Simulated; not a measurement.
# LaSi (FeB type): from the first guess to the electronic structure, part 3 of 3

Task: find the zero-pressure cell of LaSi (FeB type) and describe its electrons.

DFT r²SCAN, scalar-relativistic, plane waves, PAW (the target; the first runs use scalar-relativistic PBE). The steps go on from the part before.

## 7. A single point with the electronic structure

Contents of input.yaml:

```yaml
crystal:
  lattice:
    - [8.4941779604, 0.0, 0.0]
    - [0.0, 4.0102794965, 0.0]
    - [0.0, 0.0, 6.0737607087]
  atoms:
    - { symbol: La, position: [0.8200046519, 0.25, 0.1133621997] }
    - { symbol: La, position: [0.3200046519, 0.25, 0.3866378003] }
    - { symbol: La, position: [0.1799953481, 0.75, 0.8866378003] }
    - { symbol: La, position: [0.6799953481, 0.75, 0.6133621997] }
    - { symbol: Si, position: [-0.0331131426, 0.25, 0.6159307731] }
    - { symbol: Si, position: [0.4668868574, 0.25, 0.8840692269] }
    - { symbol: Si, position: [1.0331131426, 0.75, 0.3840692269] }
    - { symbol: Si, position: [0.5331131426, 0.75, 0.1159307731] }
basis:
  ecutwfc: 500
  ecutrho_ratio: 4
kpoints:
  mp_grid: { grid: [4, 8, 6] }
  band_path:
    path:
      - [[0.0, 0.0, 0.0], [0.5, 0.0, 0.0], [0.5, 0.5, 0.0], [0.0, 0.5, 0.0], [0.0, 0.0, 0.0], [0.0, 0.0, 0.5], [0.5, 0.0, 0.5], [0.5, 0.5, 0.5], [0.0, 0.5, 0.5], [0.0, 0.0, 0.5]]
      - [[0.5, 0.0, 0.0], [0.5, 0.0, 0.5]]
      - [[0.0, 0.5, 0.0], [0.0, 0.5, 0.5]]
      - [[0.5, 0.5, 0.0], [0.5, 0.5, 0.5]]
    npoints: 14
hamiltonian:
  xc: r2scan
scf:
  occupations: { method: gaussian, width: 0.05 }
  n_extra_bands: 31
output:
  forces: true
  stress: true
  eigenvalues: true
  populations: true
  hubbard: { sites: [{ species: La, l: f }] }
  dos: { projected: true, de: 0.02, nscf_kmesh: { grid: [6, 12, 9] } }
  bader: true
  write_density: true
  write_potential: true
  elf: true
  volumetric_format: npy
```

Command:

```bash
$ dft run input.yaml --threads 4 --pin off --max-ram 8192MiB --backend cpu --events-out ev --progress --plain --runs-dir out
```

What it wrote:

```text
Warning: RAYON_NUM_THREADS=4 ignored (pool sized by the plan → 4); use --threads N
La: projections on atomic orbitals take those of the free atom [Kr 4d10] 4f0 5s2 5p6 5d1 6s2, of charge +0.00 (hamiltonian.pseudopotentials.projection_atoms); the dataset's partial waves leave at most 1.9e-5 of an orbital's norm unspanned inside its sphere
scf.n_extra_bands = 31 over 30 filled bands (N_el = 60.0): the run solves 61 bands
Engine: dft, x86_64-unknown-linux-gnu
Pseudopotentials: kind: paw
Pseudopotential: La, paw, valence charge 11, recommended cutoff 500 eV (meta_gga), La.paw
Pseudopotential: Si, paw, valence charge 4, recommended cutoff 500 eV (meta_gga), Si.paw
Functional definition: r2SCAN
  parameter k0 = 0.174
  parameter k1 = 0.065
  parameter a1 = 4.9479
  exchange = r2scan_x(k0 = k0, k1 = k1, a1 = a1)
  correlation = r2scan_c
Crystal: 8 atoms, lattice volume = 206.897 Å³
Basis set: ecut = 500 eV, 5235 PW (Γ), exchange–correlation on 256×120×180 points (64 copies of the dense FFT grid, shifted against one another)
Bands: 61, of which v1, the nominal top of the filled ones, is band 30 counted from 1 (29 counted from 0)
Symmetry: 8 space group operations
Space group: Pnma (ITA 62), of the structure as read, at distance tolerance 5.9e-5 Å
k-points: 60 of 192
Non-local potential: La, projectors of the file, l = 0: 3, l = 1: 2, l = 2: 2, l = 3: 3
Non-local potential: Si, projectors of the file, l = 0: 2, l = 1: 2, l = 2: 2
PAW form: soft (Blöchl's): semilocal exchange-correlation on the pseudo side does not see the compensation charge
PAW frozen core: La, regenerated for the run's functional (the file was generated under x = pbe(κ = 0.804, μ = 0.2195149727645171), c = pbe(β = 0.06672455060314922))
PAW frozen core: Si, regenerated for the run's functional (the file was generated under x = pbe(κ = 0.804, μ = 0.2195149727645171), c = pbe(β = 0.06672455060314922))
PAW one-centre angular grid: La, 974 points (default); XC on 160 Gauss nodes
PAW one-centre angular grid: Si, 302 points (default); XC on 160 Gauss nodes
Initial density: superposition of atomic densities (neutral atoms: chi_scale 0, normalization atom), corrected by the library's trained network
Initial wavefunctions: pseudopotential atomic-orbital guess
Functional: x = r2scan, c = r2scan; τ floored in thin density (d = 2e-4 eV/Å³)
SCF iter   1: F=—  HF=-27621.083096 eV  |F-HF|=—  |Δ(HF+E_count)|=         —  Δρ=7.19e-3  dr2=1.32e-1  dr2_τ=2.83e-2  ethr=1.77e-3  ⟨swp⟩=6.2  Hψ=16381  notcnv=0  defer=146
preconditioner: auto → Kerker (q_TF=auto, 2.220 Å⁻¹)  [metal: Δε(μ)=0.031 eV  Ē_g=12.224 eV  σ=0.050 eV  W_gap=0.34  n_scr=44 (ndim 8)  ℏωp=18.6 eV  f_vac=0.000  D(μ)=4.84/eV (n_scr^D=32)]
SCF iter   2: F=—  HF=-27621.344937 eV  |F-HF|=—  |Δ(HF+E_count)|=   2.62e-1  Δρ=4.29e-3  dr2=5.47e-2  dr2_τ=9.49e-4  ethr=2.20e-4  ⟨swp⟩=3.0  Hψ=6686  notcnv=0  defer=1491
SCF iter   3: F=—  HF=-27621.338791 eV  |F-HF|=—  |Δ(HF+E_count)|=   6.15e-3  Δρ=7.26e-4  dr2=1.70e-3  dr2_τ=1.61e-4  ethr=9.11e-5  ⟨swp⟩=3.0  Hψ=4408  notcnv=0  defer=1491
SCF iter   4: F=—  HF=-27621.339431 eV  |F-HF|=—  |Δ(HF+E_count)|=   6.40e-4  Δρ=3.63e-4  dr2=4.34e-4  dr2_τ=3.71e-6  ethr=2.83e-6  ⟨swp⟩=3.0  Hψ=4314  notcnv=0  defer=1491
SCF iter   5: F=—  HF=-27621.339611 eV  |F-HF|=—  |Δ(HF+E_count)|=   1.80e-4  Δρ=1.34e-4  dr2=7.21e-5  dr2_τ=3.45e-7  ethr=7.23e-7  ⟨swp⟩=2.9  Hψ=3646  notcnv=0  defer=1491
SCF iter   6: F=—  HF=-27621.339657 eV  |F-HF|=—  |Δ(HF+E_count)|=   4.60e-5  Δρ=2.59e-5  dr2=3.74e-6  dr2_τ=1.25e-8  ethr=1.20e-7  ⟨swp⟩=3.0  Hψ=5269  notcnv=0  defer=1491
SCF iter   7: F=—  HF=-27621.339658 eV  |F-HF|=—  |Δ(HF+E_count)|=   7.59e-7  Δρ=5.21e-6  dr2=1.53e-7  dr2_τ=8.83e-10  ethr=6.24e-9  ⟨swp⟩=3.0  Hψ=4142  notcnv=0  defer=1491
SCF iter   8: F=-27621.339658 eV  HF=-27621.339658 eV  |F-HF|=2.20e-9  |Δ(HF+E_count)|=   2.58e-8  Δρ=1.67e-6  dr2=1.46e-8  dr2_τ=7.72e-11  ethr=1.67e-10  ⟨swp⟩=15.1  Hψ=29395  notcnv=0
SCF 1 converged in 8 iterations: F = -27621.339658 eV  dr2 = 1.46e-8
NSCF: frozen V_eff on 172 k-points
NSCF: frozen V_eff on 140 k-points
SCF converged after 8 iterations
Free energy (F): -27621.339658 eV
Harris-Foulkes:  -27621.339658 eV  (|F-HF|=2.20e-9)
Internal energy: -27621.333399 eV  (E = F + TS)
E sigma→0 (E₀):  -27621.336529 eV
Entropy (-TS):   -0.006259 eV (-0.782 meV/atom)
Fermi energy:    10.686018 eV
--- Per-component energies (eV) ---
  E_band       = -138.034718
  E_kinetic    = 930.348376
  E_local      = -1341.148676  (includes V_loc(G=0)·N_el)
  E_nonlocal   = 471.701210
  E_hartree    = 430.807818
  E_xc         = -736.329512
  E_vxc        = -842.100418  (∫ρ·V_xc dr)
  E_paw        = -23826.113680  (= ΣΔE_a)
  E_vpaw       = -258.444309  (= ΣTr[D̂ρ^β])
  E_aug_tail   = 0.000019  (compensation charges beyond the density's cutoff)
  E_vtau       = 39.993851  (kinetic-family band-sum trace: ∫τ·v_τ [+ j·A + Jᵃ·Aᵃ] dr)
  E_ewald      = -3550.567271
  E_core_change = -0.031682  (= ΣΔE_core)
  E_smearing   = -0.006259  (= −TS)
  E_closure    = 0.000000  (closes the sum)
  Σ components = -27621.339658   (vs F -27621.339658, Δ=0.00e0)
--- Forces (eV/Å), atoms counted from 1 ---
  atom   1  La     0.00693872    -0.00000000    -0.00771766
  atom   2  La     0.00693872    -0.00000000     0.00771766
  atom   3  La    -0.00693872    -0.00000000     0.00771766
  atom   4  La    -0.00693872    -0.00000000    -0.00771766
  atom   5  Si     0.00227571     0.00000000    -0.00273510
  atom   6  Si     0.00227571     0.00000000     0.00273510
  atom   7  Si    -0.00227571     0.00000000     0.00273510
  atom   8  Si    -0.00227571    -0.00000000    -0.00273510
  max |Σ_I F_I| component: 6.51e-18 eV/Å
--- Stress (GPa, compression-positive) ---
        0.018070       0.000000       0.000000
        0.000000       0.031627      -0.000000
        0.000000      -0.000000       0.005132
  P = ⅓ Tr σ = 0.0183 GPa (0.183 kbar)
--- Band table (eV; the first three rows and the last of 60) ---
  k-point 0: bands = ["-23.0937", "-23.0413", "-22.9739", "-22.9374", "-6.8255", "-6.8105", "-6.7862", "-6.4983", "-6.3538", "-6.2922", "-6.1998", "-6.1735", "-6.0232", "-6.0211", "-5.9995", "-5.9388", "0.4088", "1.3290", "4.9661", "5.4751", "6.8096", "7.9911", "8.0773", "8.4630", "8.7288", "8.8091", "9.5153", "9.7498", "11.0759", "11.1114", "11.4910", "11.5536", "11.6674", "11.6688", "11.9775", "12.0674", "12.1180", "12.5348", "12.5385", "12.7038", "12.7846", "12.8276", "13.0094", "13.0101", "13.1021", "13.1135", "13.1546", "13.1651", "13.1651", "13.1964", "13.2286", "13.2518", "13.3154", "13.3418", "13.3480", "13.3761", "13.3935", "13.4917", "13.4941", "13.5013", "13.5391"]
  k-point 1: bands = ["-23.0858", "-23.0344", "-22.9821", "-22.9444", "-6.9066", "-6.7684", "-6.6479", "-6.5763", "-6.3366", "-6.2747", "-6.1902", "-6.1583", "-6.0864", "-6.0416", "-6.0025", "-5.9551", "0.5097", "1.2950", "5.0291", "5.4230", "6.8727", "8.0032", "8.2820", "8.2912", "8.6997", "8.8292", "9.3138", "9.9251", "10.5818", "11.1376", "11.2625", "11.6739", "11.7330", "11.7343", "12.0348", "12.1263", "12.2091", "12.2284", "12.6296", "12.6493", "12.8286", "12.8314", "12.9874", "13.0880", "13.0938", "13.1549", "13.1635", "13.1776", "13.2125", "13.2270", "13.2583", "13.2935", "13.3027", "13.3527", "13.3546", "13.3909", "13.4020", "13.4533", "13.5110", "13.5140", "13.5640"]
  k-point 2: bands = ["-23.0641", "-23.0155", "-23.0042", "-22.9635", "-6.9196", "-6.7196", "-6.6603", "-6.4692", "-6.3702", "-6.2262", "-6.2057", "-6.1623", "-6.1164", "-6.0916", "-6.0472", "-5.9992", "0.7514", "1.1910", "5.1543", "5.3064", "7.2206", "7.9392", "8.0666", "8.4569", "8.4834", "8.9891", "9.2409", "9.8854", "10.0555", "10.7063", "11.0781", "11.5714", "11.8596", "11.9449", "12.1061", "12.1945", "12.3092", "12.4533", "12.6480", "12.7701", "12.8322", "12.8898", "12.9134", "13.0253", "13.0849", "13.1276", "13.1785", "13.2021", "13.2257", "13.2609", "13.2673", "13.3083", "13.3616", "13.3726", "13.3967", "13.3987", "13.4175", "13.4241", "13.5077", "13.5718", "13.5849"]
  k-point 59: bands = ["-22.9779", "-22.9779", "-22.9779", "-22.9779", "-6.8588", "-6.8588", "-6.8588", "-6.8588", "-6.3410", "-6.3410", "-6.3410", "-6.3410", "-6.1246", "-6.1246", "-6.1246", "-6.1246", "2.7896", "2.7896", "2.7896", "2.7896", "7.6328", "7.6328", "7.6328", "7.6328", "8.8797", "8.8797", "8.8797", "8.8797", "10.4508", "10.4508", "10.4508", "10.4508", "12.2037", "12.2037", "12.2037", "12.2037", "12.6014", "12.6014", "12.6014", "12.6014", "13.0145", "13.0145", "13.0145", "13.0145", "13.3078", "13.3078", "13.3078", "13.3078", "13.3293", "13.3293", "13.3293", "13.3293", "13.3582", "13.3582", "13.3582", "13.3582", "13.3896", "13.3896", "13.3896", "13.3896", "13.8499"]
--- Löwdin populations: 8 sites ---
  site symbol       q [e]
     0     La     10.7572
     1     La     10.7572
     2     La     10.7572
     3     La     10.7572
     4     Si      4.1844
     5     Si      4.1844
     6     Si      4.1844
     7     Si      4.1844
  spilling = 0.003897 (of n_electrons = 60.000000)
--- Bader charges: 8 sites ---
  site symbol  charge [e]  shift [e]
     0     La      1.2229     0.0000
     1     La      1.2229     0.0000
     2     La      1.2228     0.0000
     3     La      1.2229     0.0000
     4     Si     -1.2229     0.0000
     5     Si     -1.2229     0.0000
     6     Si     -1.2228     0.0000
     7     Si     -1.2229     0.0000
  estimated error of the sums over rays = 5.0e-4 e
--- Occupation matrices: 4 shells (Löwdin-built; ε = 2.00e-2, provisional) ---
  La0 f_4F: site group Cs (m)
  La0 f_4F -      Tr n = 0.0721  λ = 0.003 0.008 0.009 0.010 0.011 0.012 0.018  [7× z3 0.14 A'(0.57)]
  La1 f_4F: site group Cs (m)
  La1 f_4F -      Tr n = 0.0721  λ = 0.003 0.008 0.009 0.010 0.011 0.012 0.018  [7× z3 0.14 A'(0.57)]
  La2 f_4F: site group Cs (m)
  La2 f_4F -      Tr n = 0.0721  λ = 0.003 0.008 0.009 0.010 0.011 0.012 0.018  [7× z3 0.14 A'(0.57)]
  La3 f_4F: site group Cs (m)
  La3 f_4F -      Tr n = 0.0721  λ = 0.003 0.008 0.009 0.010 0.011 0.012 0.018  [7× z3 0.14 A'(0.57)]
  Tr n, λ and their labels are of the run-group-symmetrised matrices; stabiliser: 16 of 16 elements of G0×{1,Θ} (closed), max defect 5.0e-17 at τ = 4.2e-3
```

Run time: 31 s. Hardware: 4 threads of AMD EPYC 9R45 (Zen 5), shared host; peak memory 2.1 GiB.

In short: volume 25.862 Å³/atom, pressure 0.02 GPa, a metal on this mesh.

Levels next to the Fermi level at the named points, in eV from the Fermi level:

```
point             filled           empty
    Γ  -1.88 -1.17 -0.94  0.39 0.42 0.81
    X  -1.83 -1.21 -1.21  0.17 0.17 0.76
    S  -0.36 -0.36 -0.36  1.97 1.97 1.97
    Y  -1.92 -0.58 -0.58  0.26 0.26 1.78
    Z  -1.14 -0.54 -0.54  0.71 0.71 1.25
    U  -1.53 -0.27 -0.27  0.84 0.84 0.92
    R  -0.23 -0.23 -0.23  1.52 1.52 1.52
    T  -1.96 -0.96 -0.96  0.00 0.00 0.23
```

Bands that cross the Fermi level on the path (counted from 0), with the number of crossings: 28: 9, 29: 13, 30: 4, 31: 4.

The density of states, summed over windows 1 eV wide (Fermi level at zero):

```
from  to  total  La 4f  La 5d  Si 3p  Si 3s
  -7  -6   1.13   0.01   0.21   0.22   0.63
  -6  -5   1.91   0.02   0.34   0.38   0.94
  -5  -4   0.00   0.00   0.00   0.00   0.00
  -4  -3   3.51   0.04   0.70   2.17   0.11
  -3  -2   5.70   0.10   1.50   3.48   0.11
  -2  -1   6.23   0.18   2.40   3.12   0.09
  -1   0   4.22   0.16   2.80   0.80   0.10
   0   1   5.32   0.62   3.38   0.75   0.14
   1   2   9.86   4.73   3.52   0.78   0.15
```

Below -7 eV the file holds 4.9 more states, down to its end at -10 eV.

Density in a lattice plane of the grid's cell (edges 8.49 and 6.07 Å, at 0.250 of the third edge), which holds La and Si.

Ten even steps from '0' (0.07 e/Å³) to '9' (1.63 e/Å³):
```
000000001210011000122100
000000001210011000000000
110000001121221000000111
221000000111110000001121
011000000000000000001210
011000122100000000001210
111002689730000000000111
100014998972000000000011
000015988972000000000000
000002799841000000133210
000000233210000002799841
000000000000000015988972
000000000011100014998971
000000000111111002699730
```
Columns run along the first of these edges and rows up along the second, over one cell in 24 and 14 even steps from the bottom left corner. Atoms in the plane (fractional): La at (0.82, 0.11), La at (0.32, 0.39), Si at (0.97, 0.62), Si at (0.47, 0.88).

ELF in the same plane.

Ten even steps from '0' (0.07) to '9' (0.87):
```
232101489942258621466411
875211489945369851000246
998532379987799852236899
799852236899998532379987
379851000146875201489944
158621466411232101489942
465205998972012212479974
542018821795014432235666
221029810696014420000012
011017998982013202578510
013202577510011016988972
014420011112221028810696
014432235666543018820796
012212479975565205999972
```
Columns run along the first of these edges and rows up along the second, over one cell in 24 and 14 even steps from the bottom left corner. Atoms in the plane (fractional): La at (0.82, 0.11), La at (0.32, 0.39), Si at (0.97, 0.62), Si at (0.47, 0.88).

Both are smooth fields of the valence electrons: close to the nuclei they are not physical.

Outside the cores ELF peaks at 0.88 beside Si, off the lines to its neighbours, 1.0 Å from Si; 0.84 in the shell around Si, 1.0 Å from Si; 0.81 on the Si–Si line, 1.1 Å from Si.

## 8. Results

The summary covers parts 1 to 3. Changes of volume or cell count from the first structure of part 1.

| quantity | value |
| --- | --- |
| space group | Pnma (No. 62) |
| conventional cell | a = 8.494 Å, b = 4.010 Å, c = 6.074 Å, α = 90.00°, β = 90.00°, γ = 90.00° |
| volume | 25.862 Å³/atom |
| pressure | 0.02 GPa |
| gap | none (metal) |
| states at the Fermi level | 6.7 per eV per cell |
| Bader charges | La +1.22; Si -1.22 e |
| highest ELF outside the cores | 0.88, about 1.0 Å from Si |

In words: Over the 4 runs shown the cell moved from 25.41 to 25.86 Å³/atom, a change of +1.8 %, where the pressure is zero within 0.02 GPa. r²SCAN puts the volume about 1 % above the PBE estimate, which also had a coarser mesh. It comes out metallic; the largest share of the states at the Fermi level is La 5d (72 % of the projected weight). La gives up the most charge, +1.22 e by Bader's partition.
